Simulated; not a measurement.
## UAs2-type CmSe2

Method: PBE, scalar-relativistic; collinear spin; PAW, 420 eV, Γ-centred 8×8×4 mesh, 0.05 eV Gaussian smearing. The datasets are the program's generated set soft_2.

```xyz
6
Lattice="4.1217 0.0000 0.0000 0.0000 4.1217 0.0000 0.0000 0.0000 8.4792" Properties=species:S:1:pos:R:3 pbc="T T T"
Cm    2.0608    0.0000    2.3242
Cm    0.0000    2.0608    6.1550
Se    2.0608    0.0000    5.3574
Se    0.0000    2.0608    3.1218
Se    0.0000    0.0000    0.0000
Se    2.0608    2.0608    0.0000
```

The start was a prototype's sites filled with these elements; the Crystallography Open Database holds the compound in this structure.

Magnetic state: ferromagnetic, site spin moments Cm 6.71 μB.

The run above is the reference. The same cell was run again with other input settings; several of them aren't fit for production, so the rows show the settings' effect and aren't properties of the material.

| keys changed | outcome | ΔE (meV/atom) | P (GPa) | gap on the mesh (eV) | cell moment (μB) | largest force component (eV/Å) | SCF iterations | rough core-seconds | new warnings |
| --- | --- | --- | --- | --- | --- | --- | --- | --- | --- |
| none (reference) | converged | 0.0 | 0.0 | metal | 13.87 | 0.004 | – | – | – |
| kpoints.mp_grid.grid: [8, 8, 4] → [4, 4, 2]; hamiltonian.hubbard: {"sites": [{"species": "Cm", "l": "f", "u_eff": 5.0}], "double_counting": "amf"} | converged | – | 0.0 | metal | 14.00 | 0.099 | 17 | 40 | filled band counts differ across k points |
| hamiltonian.hubbard: {"sites": [{"species": "Cm", "l": "f", "u_eff": 2.0}], "double_counting": "fll"} | converged | – | 0.6 | metal | 13.89 | 0.024 | 14 | 110 | filled band counts differ across k points; given moment on shells |
| scf.occupations.width: 0.05 → 0.3; hamiltonian.hubbard: {"sites": [{"species": "Cm", "l": "f", "u_eff": 4.0}], "double_counting": "fll"} | converged | – | 1.2 | metal | 13.97 | 0.039 | 14 | 110 | filled band counts differ across k points; given moment on shells |
| hamiltonian.hubbard: {"sites": [{"species": "Cm", "l": "f", "u_eff": 3.0}], "double_counting": "fll"}; basis.ecutwfc: 420 → "550 eV" | converged | – | 0.9 | metal | 13.91 | 0.031 | 14 | 130 | filled band counts differ across k points; given moment on shells |
| scf.occupations.width: 0.05 → null; scf.occupations.method: "gaussian" → "tetrahedron_uncorrected"; hamiltonian.hubbard: {"sites": [{"species": "Cm", "l": "f", "u_eff": 8.0}], "double_counting": "amf"} | converged | – | 0.1 | metal | 13.77 | 0.007 | 27 | 200 | band table not solved further; filled band counts differ across k points |
| basis.xc_grid: 3; scf.occupations.width: 0.05 → 0.01 | converged | 0.0 | 0.0 | metal | 13.87 | 0.004 | 13 | 90 | given moment on shells |

ΔE is the energy with the smearing extrapolated to zero. It is left out where the change alters the Hamiltonian or the spin treatment. The varied runs start from atomic densities (corrected by the program's trained start where that serves), with the default search for lower states unless a row changes it, while the reference went on from a saved state, so a magnet may end in another state whatever the setting.

(1) What happens with these changes: basis.ecutwfc: 420 → "25.7 Ry"?

(2) What happens with these changes: scf.mixing.preconditioner: "none"; basis.ecutwfc: 420 → "600 eV"?

Answers:

(1) outcome converged, ΔE (meV/atom) 6.9, P (GPa) 0.0, gap on the mesh (eV) metal, cell moment (μB) 13.87, largest force component (eV/Å) 0.003, SCF iterations 14, rough core-seconds 90, new warnings cutoff below recommended; given moment on shells.

(2) outcome converged, ΔE (meV/atom) -2.0, P (GPa) 0.0, gap on the mesh (eV) metal, cell moment (μB) 13.87, largest force component (eV/Å) 0.003, SCF iterations 13, rough core-seconds 130, new warnings given moment on shells.

Around-mean-field double counting counts from each spin's mean occupation, so it hardly shifts a half-filled, fully polarised shell: those rows don't show that a U is idle.

1 further run (cut off, refused for memory, with changed atoms or starts, or in doubt) is left out.

Of the reference: Without a U the 5f levels of Cm lie too near the Fermi level, so their share of the states there, and what hangs on it, is overstated. Spin–orbit coupling, which matters for such heavy elements, is left out. The run wasn't fully tested for a lower electronic state. Site moments are of spin, integrated over atomic spheres.

Hardware used for the timed runs behind this: 4 threads of Arm Neoverse V1. The hosts were shared with other jobs. The program was a development build.
